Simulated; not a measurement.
Zn started on an Al site next to a N vacancy in wurtzite AlN, 95 atoms, charge +1

All numbers come from an electronic-structure code (PAW, plane waves, no spin–orbit coupling) at the single k point (¼, ¼, ¼) without its symmetry partners. The atoms were relaxed with PBEsol in a fixed cell; other functionals are single points on those atoms unless said otherwise. The valence top and gap of the host come from its small cell on a dense mesh, with the band extrema sought between the mesh points, lined up by the mean potential, PBEsol gap 4.09 eV, HSE06 gap 5.54 eV. The charge correction uses an assumed dielectric constant of 8.5.

Cell: a = 9.341 Å, b = 10.787 Å, c = 9.967 Å, α = 90.00°, β = 90.00°, γ = 90.00°.

Nearest atoms after relaxation, from the placed atom (for vacancies from the middle of the vacant sites): N at 1.95 Å, N at 1.96 Å, N at 1.97 Å, Al at 2.99 Å, Al at 2.99 Å, Al at 2.99 Å, Al at 3.01 Å, Al at 3.11 Å.

Chemical potentials μ are those of reference phases of the elements at zero temperature by the same functional (the usual solids, diamond for C, grey Sn, and the molecules H2, N2, O2, F2, Cl2, Br2 and S8).

```csv
functional,E(defect) − E(host) − Σ nμ + q·E_VBM (eV),monopole (eV),alignment (eV),formation energy at E_F = VBM (eV),moment (μB),"wall time, shared host"
PBEsol,5.41,0.24,-0.13,5.52,1.0,2.8 min on 7 threads of Neoverse-V2 (relaxation)
HSE06,4.80,0.24,-0.11,4.93,1.0,12 min on 7 threads of Neoverse-V2
```

HSE06 one-electron levels near the gap (the ten most localised at most), from the host's valence top, not corrected for the charge's images:

| level (eV) | spin | filling | atoms sharing it | element of the atom with most weight |
| --- | --- | --- | --- | --- |
| -0.19 | down | 1.00 | 42.6 | spread |
| -0.08 | up | 1.00 | 12.9 | N |
| -0.05 | down | 1.00 | 12.1 | N |
| 0.04 | up | 1.00 | 15.2 | N |
| 0.08 | down | 1.00 | 12.9 | N |
| 0.93 | up | 1.00 | 11.6 | Al |
| 2.74 | down | 0.00 | 10.0 | Al |
| 5.43 | up | 0.00 | 10.2 | Al |
| 5.50 | up | 0.00 | 8.7 | Al |
| 5.76 | up | 0.00 | 12.0 | Zn |

All elements are taken at their own reference at once; growth conditions shift these energies, within the limits that competing phases set.

One k point and a cell of this size can leave errors of several tenths of an eV in such numbers.
